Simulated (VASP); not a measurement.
# ZrH (Pm-3m) in VASP: relaxation of cell and atoms with PBE

Aim: the relaxation of cell and atoms of ZrH with PBE.

Everything below comes from runs of VASP 6.6.1. Logs are shortened: lines on timing, memory, paths and dates and some standing lists are left out, and cuts for length are marked.

**1. Starting point**

It takes space group Pm-3m (No. 221, cubic). Conventional cell: a = 2.905 Å, b = 2.905 Å, c = 2.905 Å, α = 90.00°, β = 90.00°, γ = 90.00°. Zr (site symmetry m-3m) is surrounded by 8 H at 2.52 Å. H (site symmetry m-3m) is surrounded by 8 Zr at 2.52 Å.

The cell was built by a generator and needn't be a form met in nature.

**2. Relaxation of cell and atoms, PBE**

The input, INCAR:

```
SYSTEM = ZrH
PREC = Normal
ENCUT = 520
EDIFF = 1E-4
ISMEAR = 0
SIGMA = 0.15
LREAL = .FALSE.
LASPH = .TRUE.
NELM = 60
ALGO = Fast
ISIF = 3
LWAVE = .FALSE.
LCHARG = .FALSE.
GGA = PE
IBRION = 2
NSW = 24
EDIFFG = -0.08
```

The input, KPOINTS:

```
Automatic mesh
0
G
  7 7 7
  0 0 0
```

The input, POSCAR:

```
ZrH
1.0
    2.9049611300      0.0000000000      0.0000000000
    0.0000000000      2.9049611300      0.0000000000
    0.0000000000      0.0000000000      2.9049611300
Zr H
1 1
Direct
    0.0000000000      0.0000000000      0.0000000000
    0.5000000000      0.5000000000      0.5000000000
```

Potentials or basis: VASP PAW PBE potentials, release 64 (Zr_sv, H).

Started as:

```sh
$ cat potpaw_PBE.64/Zr_sv/POTCAR potpaw_PBE.64/H/POTCAR > POTCAR
$ mpirun -np 1 vasp_std > vasp.out
```

OUTCAR:

```text
SYSTEM = ZrH
   PREC = Normal
   ENCUT = 520
   EDIFF = 1E-4
   ISMEAR = 0
   LREAL = .FALSE.
   LASPH = .TRUE.
   NELM = 60
   ISIF = 3
   GGA = PE
   IBRION = 2
   NSW = 24
   EDIFFG = -0.08

 ion  position               nearest neighbor table
   1  0.000  0.000  0.000-
   2  0.500  0.500  0.500-

  LATTYP: Found a simple cubic cell.
 ALAT       =     2.9049611300

  Lattice vectors:

 A1 = (   2.9049611300,   0.0000000000,   0.0000000000)
 A2 = (   0.0000000000,   2.9049611300,   0.0000000000)
 A3 = (   0.0000000000,   0.0000000000,   2.9049611300)

Analysis of symmetry for initial positions (statically):
=====================================================================
 Subroutine PRICEL returns:
 Original cell was already a primitive cell.

 Routine SETGRP: Setting up the symmetry group for a
 simple cubic supercell.

 Subroutine GETGRP returns: Found 48 space group operations
 (whereof 48 operations were pure point group operations)
 out of a pool of 48 trial point group operations.

The static configuration has the point symmetry O_h .

Analysis of symmetry for dynamics (positions and initial velocities):
=====================================================================
 Subroutine PRICEL returns:
 Original cell was already a primitive cell.

 Routine SETGRP: Setting up the symmetry group for a
 simple cubic supercell.

 Subroutine GETGRP returns: Found 48 space group operations
 (whereof 48 operations were pure point group operations)
 out of a pool of 48 trial point group operations.

The dynamic configuration has the point symmetry O_h .

 Subroutine INISYM returns: Found 48 space group operations
 (whereof 48 operations are pure point group operations),
 and found     1 'primitive' translations

----------------------------------------------------------------------------------------

                                     Primitive cell

  volume of cell :      24.5144

  direct lattice vectors                    reciprocal lattice vectors
     2.904961130  0.000000000  0.000000000     0.344238685  0.000000000  0.000000000
[... 143 lines left out ...]

 VOLUME and BASIS-vectors are now :
 -----------------------------------------------------------------------------
  energy-cutoff  :      520.00
  volume of cell :       24.51
      direct lattice vectors                 reciprocal lattice vectors
     2.904961130  0.000000000  0.000000000     0.344238685  0.000000000  0.000000000
     0.000000000  2.904961130  0.000000000     0.000000000  0.344238685  0.000000000
     0.000000000  0.000000000  2.904961130     0.000000000  0.000000000  0.344238685

 POSITION                                       TOTAL-FORCE (eV/Angst)
 -----------------------------------------------------------------------------------
      0.00000      0.00000      0.00000         0.000000      0.000000      0.000000
      1.45248      1.45248      1.45248         0.000000      0.000000      0.000000
 -----------------------------------------------------------------------------------
    total drift:                               -0.000000      0.000000      0.000000

  FREE ENERGIE OF THE ION-ELECTRON SYSTEM (eV)
  ---------------------------------------------------
  free  energy   TOTEN  =       -11.4603515196 eV

  energy  without entropy=      -11.4462479988  energy(sigma->0) =      -11.45329976

--------------------------------------- Ionic step        2  -------------------------------------------

 number of electron      12.9999985 magnetization

 Free energy of the ion-electron system (eV)
  ---------------------------------------------------
  ext. energy  EPLUGINS =         0.00000000
  ---------------------------------------------------
  free energy    TOTEN  =       -11.46195419 eV

  energy without entropy =      -11.44695357  energy(sigma->0) =      -11.45445388

 E-fermi :   8.7353     XC(G=0): -11.2343

 val. band max:        8.6767514374   @ k =   0.4286   0.1429   0.1429
 cond. band min:       8.7407003642   @ k =   0.2857   0.2857   0.2857
 fundamental gap:      0.0639489268
 Fermi energy:         8.7352606742

 k-point     1 :       0.0000    0.0000    0.0000
  band No.  band energies     occupation
      1     -39.8499      2.00000
      2     -17.3181      2.00000
      3     -17.3181      2.00000
      4     -17.3181      2.00000
      5       0.5848      2.00000
      6       6.9603      2.00000
      7       6.9603      2.00000
      8      14.1491      0.00000
      9      14.1491      0.00000
     10      14.1491      0.00000
[... 235 lines left out ...]
 k-point    20 :       0.4286    0.4286    0.4286
  band No.  band energies     occupation
      1     -39.4693      2.00000
      2     -18.1308      2.00000
      3     -18.1220      2.00000
      4     -18.1220      2.00000
      5       4.9531      2.00000
      6       6.9361      2.00000
      7       6.9361      2.00000
      8       8.6329      1.66542
      9      14.9626      0.00000
     10      14.9628      0.00000

------------------------ aborting loop because EDIFF is reached ----------------------------------------

  FORCE on cell =-STRESS in cart. coord.  units (eV):
  Direction    XX          YY          ZZ          XY          YZ          ZX
  --------------------------------------------------------------------------------------
  -------------------------------------------------------------------------------------
  Total       -0.0973520     -0.0973520     -0.0973520     -0.0000000     -0.0000000     -0.0000000
  in kB       -6.2302790     -6.2302790     -6.2302790     -0.0000000     -0.0000000     -0.0000000
  external PRESSURE =      -6.2302790 kB  Pullay stress =       0.0000000 kB

 VOLUME and BASIS-vectors are now :
 -----------------------------------------------------------------------------
  energy-cutoff  :      520.00
  volume of cell :       25.04
      direct lattice vectors                 reciprocal lattice vectors
     2.925382579  0.000000000 -0.000000000     0.341835631 -0.000000000 -0.000000000
     0.000000000  2.925382579  0.000000000    -0.000000000  0.341835631 -0.000000000
     0.000000000  0.000000000  2.925382579     0.000000000 -0.000000000  0.341835631

 POSITION                                       TOTAL-FORCE (eV/Angst)
 -----------------------------------------------------------------------------------
      0.00000      0.00000      0.00000        -0.000000      0.000000      0.000000
      1.46269      1.46269      1.46269         0.000000     -0.000000     -0.000000
 -----------------------------------------------------------------------------------
    total drift:                                0.000000      0.000000      0.000000

  FREE ENERGIE OF THE ION-ELECTRON SYSTEM (eV)
  ---------------------------------------------------
  free  energy   TOTEN  =       -11.4619541916 eV

  energy  without entropy=      -11.4469535721  energy(sigma->0) =      -11.45445388

 reached required accuracy - stopping structural energy minimisation
```

It took 2.7 s on 1 thread of Intel Xeon 6975P-C (Granite Rapids), shared host; peak memory 0.11 GiB.

What came out:

- Free energy: -11.4620 eV
- Relaxed volume: 12.52 Å³/atom
- Relaxed cell: a = 2.925 Å, b = 2.925 Å, c = 2.925 Å, α = 90.00°, β = 90.00°, γ = 90.00°
- Space group after relaxing (to 0.05 Å): Pm-3m (No. 221)
- Energy gained by relaxing: 0.8 meV/atom
- Ionic steps: 2
- Pressure after relaxing: -0.6 GPa
- Band gap on the k mesh: none (metal or under the smearing width)

Step by step:
| step | energy change (eV) | largest force (eV/Å) | pressure (GPa) | volume (Å³) |
| --- | --- | --- | --- | --- |
| 1 | 0.0000 | 0.0000 | 1.90 | 24.51 |
| 2 | -0.0016 | 0.0000 | -0.62 | 25.04 |

Final structure:
```yaml
crystal:
  lattice:
    - [2.92538, 0.00000, 0.00000]
    - [0.00000, 2.92538, 0.00000]
    - [0.00000, 0.00000, 2.92538]
  atoms:
    - { symbol: Zr, position: [0.00000, 0.00000, 0.00000] }
    - { symbol: H, position: [0.50000, 0.50000, 0.50000] }
```

Levels at points of the mesh, in eV from the Fermi level:
| k point | band 5 | band 6 | band 7 | band 8 | band 9 | band 10 |
| --- | --- | --- | --- | --- | --- | --- |
| (0.00, 0.00, 0.00) | -8.15 | -1.77 | -1.77 | 5.41 | 5.41 | 5.41 |

Caveat: the relaxation stopped at a loose force limit of 0.08 eV/Å, so its end isn't a converged minimum.
